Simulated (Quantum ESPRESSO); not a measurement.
# CaO (Lime): zone-centre phonons, part 3 of 5

Aim: the zone-centre modes of CaO (Lime).

Quantum ESPRESSO 7.5; DFT PBE, scalar-relativistic, plane waves, PseudoDojo norm-conserving pseudopotentials.

So far. Step 5 (Linear response at Γ): The acoustic modes at Γ come out as far as 6.7 cm⁻¹ from zero, where they should vanish, a small numerical error; the Born charges miss their sum rule by 2.3e-4 e, which is good. Step 6 (Modes with the sum rule): The rule moves no optical mode by more than 0.3 cm⁻¹.

### Step 7. Check by a frozen phonon

The atoms are moved along one mode, by 0.015 Å at most in any Cartesian component, and the restoring forces give its frequency without the response code: a check of the response kernel of this functional.

Contents of frozen.in:

```
 &control
    calculation='scf',
    prefix='x',
    outdir='./tmp',
    pseudo_dir='./pseudo',
    tprnfor=.true.,
 /
 &system
    ibrav=0,
    nat=2,
    ntyp=2,
    ecutwfc=92.0,
    occupations='fixed',
    nbnd=10,
 /
 &electrons
    conv_thr=1.0d-11,
    mixing_beta=0.7,
    electron_maxstep=100,
 /
ATOMIC_SPECIES
 Ca     40.0780  Ca.upf
 O      15.9990  O.upf
CELL_PARAMETERS angstrom
    -2.413308248    0.000000000    2.413308248
     0.000000000    2.413308248    2.413308248
    -2.413308248    2.413308248    0.000000000
ATOMIC_POSITIONS crystal
 Ca     0.001240516  -0.001240516  -0.001240516
 O      0.496892233   0.503107767   0.503107767
K_POINTS automatic
 8 8 8 0 0 0
```

The run is started by

```
$ OMP_NUM_THREADS=1 mpirun -n 4 pw.x -nk 4 -in frozen.in > frozen.out
```

What it wrote:

```text
[banners, grids, parts of the stress and lines that vanish by symmetry left out]
[banner, memory and clock lines left out]
Program PWSCF v.7.5

     Message from routine setup:
     using ibrav=0 with symmetry is DISCOURAGED, use correct ibrav instead

     G-vector sticks info

     bravais-lattice index     =            0
     lattice parameter (alat)  =       6.4495  a.u.
     unit-cell volume          =     189.6990 (a.u.)^3
     number of atoms/cell      =            2
     number of atomic types    =            2
     number of electrons       =        16.00
     number of Kohn-Sham states=           10
     kinetic-energy cutoff     =      92.0000  Ry
     charge density cutoff     =     368.0000  Ry
     scf convergence threshold =      1.0E-11
     mixing beta               =       0.7000
     number of iterations used =            8  plain     mixing
     Exchange-correlation= PBE
                           (   1   4   3   4   0   0   0)

     celldm(1)=   6.449509  celldm(2)=   0.000000  celldm(3)=   0.000000
     celldm(4)=   0.000000  celldm(5)=   0.000000  celldm(6)=   0.000000

     crystal axes: (cart. coord. in units of alat)
               a(1) = (  -0.707107   0.000000   0.707107 )
               a(2) = (   0.000000   0.707107   0.707107 )
               a(3) = (  -0.707107   0.707107   0.000000 )

     reciprocal axes: (cart. coord. in units 2 pi/alat)
               b(1) = ( -0.707107 -0.707107  0.707107 )
               b(2) = (  0.707107  0.707107  0.707107 )
               b(3) = ( -0.707107  0.707107 -0.707107 )

     PseudoPot. # 1 for Ca read from file:
     ./pseudo/Ca.upf
     Pseudo is Norm-conserving + core correction, Zval = 10.0
     Using radial grid of 1766 points,  6 beta functions with:
                l(1) =   0
                l(2) =   0
                l(3) =   1
                l(4) =   1
                l(5) =   2
                l(6) =   2

     PseudoPot. # 2 for O  read from file:
     ./pseudo/O.upf
     Pseudo is Norm-conserving + core correction, Zval =  6.0
     Using radial grid of  936 points,  5 beta functions with:
                l(1) =   0
                l(2) =   0
                l(3) =   1
                l(4) =   1
                l(5) =   2

     atomic species   valence    mass     pseudopotential
     Ca               10.00    40.07800     Ca( 1.00)
     O                 6.00    15.99900     O ( 1.00)

      8 Sym. Ops. (no inversion) found

   Cartesian axes

     site n.     atom                  positions (alat units)
         1        Ca     tau(   1) = (  -0.0000000  -0.0017544  -0.0000000  )
         2        O      tau(   2) = (  -0.7071068   0.7115018   0.7071068  )

     number of k points=    59
                       cart. coord. in units 2pi/alat
        k(    1) = (   0.0000000   0.0000000   0.0000000), wk =   0.0039062
        k(    2) = (  -0.0883883   0.0883883  -0.0883883), wk =   0.0312500
        k(    3) = (  -0.1767767   0.1767767  -0.1767767), wk =   0.0312500
        [... further k-points left out ...]

     Dense  grid:    22419 G-vectors     FFT dimensions: (  40,  40,  40)

     Initial potential from superposition of free atoms

     starting charge      15.9951, renormalised to      16.0000
     Starting wfcs are    9 randomized atomic wfcs +    1 random wfcs

     per-process dynamical memory:    24.5 Mb

     Self-consistent Calculation

     iteration #  1     ecut=    92.00 Ry     beta= 0.70
     Davidson diagonalization with overlap
     ethr =  1.00E-02,  avg # of iterations =  6.8

     total energy              =    -110.47958866 Ry
     estimated scf accuracy    <       0.53988240 Ry

     iteration #  2     ecut=    92.00 Ry     beta= 0.70
     Davidson diagonalization with overlap
     ethr =  3.37E-03,  avg # of iterations =  4.6

     total energy              =    -110.46827360 Ry
     estimated scf accuracy    <       1.60095928 Ry

     iteration #  3     ecut=    92.00 Ry     beta= 0.70
     Davidson diagonalization with overlap
     ethr =  3.37E-03,  avg # of iterations =  3.8

     total energy              =    -110.77113623 Ry
     estimated scf accuracy    <       0.00595944 Ry

     iteration #  4     ecut=    92.00 Ry     beta= 0.70
     Davidson diagonalization with overlap
     ethr =  3.72E-05,  avg # of iterations =  5.4

     total energy              =    -110.77400272 Ry
     estimated scf accuracy    <       0.00221002 Ry

     iteration #  5     ecut=    92.00 Ry     beta= 0.70
     Davidson diagonalization with overlap
     ethr =  1.38E-05,  avg # of iterations =  3.4

     total energy              =    -110.77446332 Ry
     estimated scf accuracy    <       0.00000357 Ry

     iteration #  6     ecut=    92.00 Ry     beta= 0.70
     Davidson diagonalization with overlap
     ethr =  2.23E-08,  avg # of iterations =  6.8

     total energy              =    -110.77448230 Ry
     estimated scf accuracy    <       0.00000680 Ry

     iteration #  7     ecut=    92.00 Ry     beta= 0.70
     Davidson diagonalization with overlap
     ethr =  2.23E-08,  avg # of iterations =  2.6

     total energy              =    -110.77448242 Ry
     estimated scf accuracy    <       0.00000076 Ry

     iteration #  8     ecut=    92.00 Ry     beta= 0.70
     Davidson diagonalization with overlap
     ethr =  4.78E-09,  avg # of iterations =  4.4

     total energy              =    -110.77448275 Ry
     estimated scf accuracy    <       0.00000075 Ry

     iteration #  9     ecut=    92.00 Ry     beta= 0.70
     Davidson diagonalization with overlap
     ethr =  4.67E-09,  avg # of iterations =  2.0

     total energy              =    -110.77448280 Ry
     estimated scf accuracy    <       0.00000007 Ry

     iteration # 10     ecut=    92.00 Ry     beta= 0.70
     Davidson diagonalization with overlap
     ethr =  4.15E-10,  avg # of iterations =  4.2

     total energy              =    -110.77448283 Ry
     estimated scf accuracy    <       0.00000001 Ry

     iteration # 11     ecut=    92.00 Ry     beta= 0.70
     Davidson diagonalization with overlap
     ethr =  6.65E-11,  avg # of iterations =  2.1

     total energy              =    -110.77448283 Ry
     estimated scf accuracy    <          1.0E-09 Ry

     iteration # 12     ecut=    92.00 Ry     beta= 0.70
     Davidson diagonalization with overlap
     ethr =  6.47E-12,  avg # of iterations =  3.9

     End of self-consistent calculation

          k = 0.0000 0.0000 0.0000 (  2741 PWs)   bands (ev):

   -30.0565 -10.8232 -10.8228 -10.8228  -7.7949   7.6506   7.6507   7.6507
    12.2976  13.8601

          k =-0.0884 0.0884-0.0884 (  2800 PWs)   bands (ev):

   -30.0426 -11.0166 -10.8306 -10.8305  -7.5908   7.1256   7.4481   7.4490
    12.9742  13.8166

     [... levels at further k-points left out ...]

     highest occupied, lowest unoccupied level (ev):     7.6507   11.3159

!    total energy              =    -110.77448283 Ry
     estimated scf accuracy    <          7.5E-12 Ry

     The total energy is the sum of the following terms:
     one-electron contribution =     -25.69262338 Ry
     hartree contribution      =      20.84862032 Ry
     xc contribution           =     -23.23213990 Ry
     ewald contribution        =     -82.69833987 Ry

     convergence has been achieved in  12 iterations

     Forces acting on atoms (cartesian axes, Ry/au):

     atom    1 type  1   force =     0.00000000    0.00224806    0.00000000
     atom    2 type  2   force =    -0.00000000   -0.00224806   -0.00000000

     Total force =     0.003179     Total SCF correction =     0.000000

     XML data file, charge density, pseudopotentials, collected wavefunctions
```

Wall time 7.6 s (4 MPI ranks of Intel Xeon Platinum 8488C (Sapphire Rapids), shared host); 30 s of CPU time.

This step gave:

```yaml
gap_on_the_k_mesh: 3.665 eV
frequency_from_the_forces: 255.9 cm⁻¹
frequency_from_linear_response: 255.4 cm⁻¹
```

The forces give 255.9 cm⁻¹ against 255.4 cm⁻¹ from linear response after the sum rule.

### Step 8. Modes along a direction of q (1 0 0)

A longitudinal polar mode sets up a macroscopic field that stiffens it; the term hangs on the direction from which q goes to zero.

Contents of dynmat.in:

```
 &input
    fildyn='g.dyn',
    asr='simple',
    fileig='dynmat.eig',
    q(1)=1.0,
    q(2)=0.0,
    q(3)=0.0,
 /
```

The run is started by

```
$ dynmat.x -in dynmat.in > dynmat.out
```

What it wrote:

```text
[banner, memory and clock lines left out]
Program DYNMAT v.7.5

     Reading Dynamical Matrix from file g.dyn
     ...Force constants read
     ...epsilon and Z* read

     Polarizability (A^3 units)
     multiply by 0.519699 for Clausius-Mossotti correction
         6.202132   -0.000000   -0.000000
        -0.000000    6.202132   -0.000000
        -0.000000   -0.000000    6.202132

     IR activities are in (D/A)^2/amu units

# mode   [cm-1]    [THz]      IR
    1     -0.00   -0.0000    0.0000
    2      0.00    0.0000    0.0000
    3      0.00    0.0000    0.0000
    4    255.37    7.6557   11.1809
    5    255.37    7.6557   11.1809
    6    538.59   16.1465   11.1809
```

The job ended after 0.58 s (1 thread).

Read from the output:

```yaml
highest_mode_moved_by_the_lo_to_term: 538.6 cm⁻¹
```

Zone-centre frequencies as printed; negative means imaginary. Modes:

| mode | frequency (cm⁻¹) |
| --- | --- |
| 1 | 0 |
| 2 | 0 |
| 3 | 0 |
| 4 | 255.4 |
| 5 | 255.4 |
| 6 | 538.6 |

The field moves one mode, from 255 to 539 cm⁻¹; the others stay.

### Step 9. Ground state, volume × 0.94

Bonds stiffen under compression, so frequencies follow the volume; the atoms are not relaxed anew.

Contents of scf.in:

```
 &control
    calculation='scf',
    prefix='x',
    outdir='./tmp',
    pseudo_dir='./pseudo',
    tprnfor=.true.,
    tstress=.true.,
 /
 &system
    ibrav=0,
    nat=2,
    ntyp=2,
    ecutwfc=92.0,
    occupations='fixed',
    nbnd=10,
 /
 &electrons
    conv_thr=1.0d-12,
    mixing_beta=0.7,
    electron_maxstep=100,
 /
ATOMIC_SPECIES
 Ca     40.0780  Ca.upf
 O      15.9990  O.upf
CELL_PARAMETERS angstrom
    -2.364043236    0.000000000    2.364043236
     0.000000000    2.364043236    2.364043236
    -2.364043236    2.364043236    0.000000000
ATOMIC_POSITIONS crystal
 Ca     0.000000000   0.000000000   0.000000000
 O      0.500000000   0.500000000   0.500000000
K_POINTS automatic
 8 8 8 0 0 0
```

The run is started by

```
$ OMP_NUM_THREADS=1 mpirun -n 4 pw.x -nk 4 -in scf.in > scf.out
```

What it wrote:

```text
[banners, grids, parts of the stress and lines that vanish by symmetry left out]
[banner, memory and clock lines left out]
Program PWSCF v.7.5

[...]
kinetic-energy cutoff     =      92.0000  Ry
     charge density cutoff     =     368.0000  Ry
     scf convergence threshold =      1.0E-12
[...]
Exchange-correlation= PBE
                           (   1   4   3   4   0   0   0)
[...]
48 Sym. Ops., with inversion, found
[...]
number of k points=    29
[...]
End of self-consistent calculation
[...]
highest occupied, lowest unoccupied level (ev):     8.3527   11.9967
!    total energy              =    -110.77178946 Ry
[...]
convergence has been achieved in  16 iterations
[...]
atom    1 type  1   force =     0.00000000   -0.00000000    0.00000000
     atom    2 type  2   force =    -0.00000000    0.00000000   -0.00000000
     Total force =     0.000000     Total SCF correction =     0.000000
[...]
total   stress  (Ry/bohr**3)                   (kbar)     P=       74.70
[...]
XML data file, charge density, pseudopotentials, collected wavefunctions
```

It took 6.1 s on 4 MPI ranks; 24 s of CPU time.

This step gave:

- volume per atom: 13.21 Å³
- pressure: 7.470 GPa
- gap on the k-mesh: 3.644 eV

[end of part 3 of 5]

[Host names and launcher messages were left out of these logs when they were recorded.]

[Logs are printed without paths, hosts, clocks, repeated set-up lines and the standing remarks that a program may print on its own settings, such as how far it seeks lower states.]

[Hosts, paths, dates, database ids (printed as entryN), source tags and the programs' standing remarks are cut or masked in the printed files.]
